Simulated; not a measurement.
The elements of this relaxed trial crystal are hidden behind letters.

```
lattice vectors (Å)
   4.9468    0.0000    0.0000
   0.0000    4.9468    0.0000
   0.0000    0.0000    4.6398
fractional positions
X 0.5000 0.5000 0.5000
Z 0.0000 0.0000 0.0000
Q 0.5000 0.0000 0.0000
Q 0.0000 0.5000 0.0000
```

All numbers below come from DFT PBE, scalar-relativistic, plane waves, PAW. Settings of the last relaxation (4-atom cell): 420 eV, 10×10×10 k points, Gaussian smearing of 0.10 eV, no spin polarisation.

```
Space group                                 : P4/mmm (No. 123)
Conventional cell                           : a = 4.947 Å, c = 4.640 Å
Volume per atom                             : 28.39 Å³
Density                                     : 3.84 g/cm³
Energy over the elements                    : −1.08 eV/atom
Gap on the 10×10×10 mesh of the 4-atom cell : 0 eV (a metal)
```

Energies are uncorrected and count from the elements' standard states at the same level.

Problem. X is an s-block element of period 5, Z is a d-block element of period 5 and Q is a p-block element of period 3. Which elements are they?

Solution. X = Rb, Z = Pd, Q = Cl, so the formula is RbPdCl2. Density times volume gives a mean mass of 3.84 × 28.39/1.6605 = 65.7 u per atom, and this set has 65.7 u. Around Rb lie 8 Cl at 3.39 Å; Pd has 4 Cl at 2.47 Å; around Cl lie 2 Pd at 2.47 Å and 4 Rb at 3.39 Å. Other sets within the hints have nearly the same mass, so mass alone doesn't settle it; this one was computed.

An odd number of electrons in the primitive cell allows no gap without spin; a larger cell or a magnetic state could open one. The cell is a metal run without spin; a magnetic state may lie lower. Symmetry constrained the relaxation, so the result can be a saddle point.

Wall-clock times with 4 atoms in the input, where recorded: PBE single point, 50 s; PBE cell relaxation (2 runs), 85 s to 16 min each. They ran on one thread of Arm Neoverse V2. Launch command: `dft run input.yaml --threads 1 --pin off --max-ram 2560MiB --backend cpu --events-out ev --progress --plain --runs-dir out`. This isn't a like-for-like benchmark. The hosts were shared, so the times are rough. The program was a development build.
